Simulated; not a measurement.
Stackings of close-packed layers of GaP (tetrahedral net, letters for double layers), each relaxed to a stress under 0.05 GPa; h and k mark layers whose two neighbours have the same or different letters; energies count from the stacking AB (P6_3mc).

All numbers below come from DFT PBEsol, scalar-relativistic, plane waves, PAW.

Cutoff 420 eV; k points 9×9×2 on the computed 12-atom cell (Γ-centred); Gaussian smearing, width 0.02 eV; no spin polarisation.

Start (ABCACB (hkkhkk)):

```
CELL_PARAMETERS angstrom
3.83312 0.00000 0.00000
-1.91656 3.31958 0.00000
0.00000 0.00000 18.95197
ATOMIC_POSITIONS crystal
Ga 0.00000 0.00000 0.00000
P 0.00000 0.00000 0.12500
Ga 0.33333 0.66667 0.16667
P 0.33333 0.66667 0.29167
Ga 0.66667 0.33333 0.33333
P 0.66667 0.33333 0.45833
Ga 0.00000 0.00000 0.50000
P 0.00000 0.00000 0.62500
Ga 0.66667 0.33333 0.66667
P 0.66667 0.33333 0.79167
Ga 0.33333 0.66667 0.83333
P 0.33333 0.66667 0.95833
```

Question: Give the relaxed structure and its energy.

Answer: The free energy falls by 0 meV/atom.

| Item | Value |
| --- | --- |
| excess energy (meV/atom) | -6.1 |
| spacing of like layers (Å) | 3.146 |
| a (Å) | 3.841 |
| gap on the mesh (eV) | 1.42 |

Relaxed structure:
```yaml
crystal:
  lattice:
    - [3.84093, 0.00000, 0.00000]
    - [-1.92046, 3.32634, 0.00000]
    - [0.00000, 0.00000, 18.87495]
  atoms:
    - { symbol: Ga, position: [0.00000, 0.00000, 0.99989] }
    - { symbol: P, position: [0.00000, 0.00000, 0.12524] }
    - { symbol: Ga, position: [0.33333, 0.66667, 0.16700] }
    - { symbol: P, position: [0.33333, 0.66667, 0.29163] }
    - { symbol: Ga, position: [0.66667, 0.33333, 0.33329] }
    - { symbol: P, position: [0.66667, 0.33333, 0.45795] }
    - { symbol: Ga, position: [0.00000, 0.00000, 0.49989] }
    - { symbol: P, position: [0.00000, 0.00000, 0.62524] }
    - { symbol: Ga, position: [0.66667, 0.33333, 0.66700] }
    - { symbol: P, position: [0.66667, 0.33333, 0.79163] }
    - { symbol: Ga, position: [0.33333, 0.66667, 0.83329] }
    - { symbol: P, position: [0.33333, 0.66667, 0.95795] }
```

An odd mesh misses points on the zone edge, so a gap read on it can be too wide.

Time: 2.4 min on 1 thread of Intel(R) Xeon(R) Platinum 8488C (Sapphire Rapids), on a shared host, peak memory 0.64 GiB.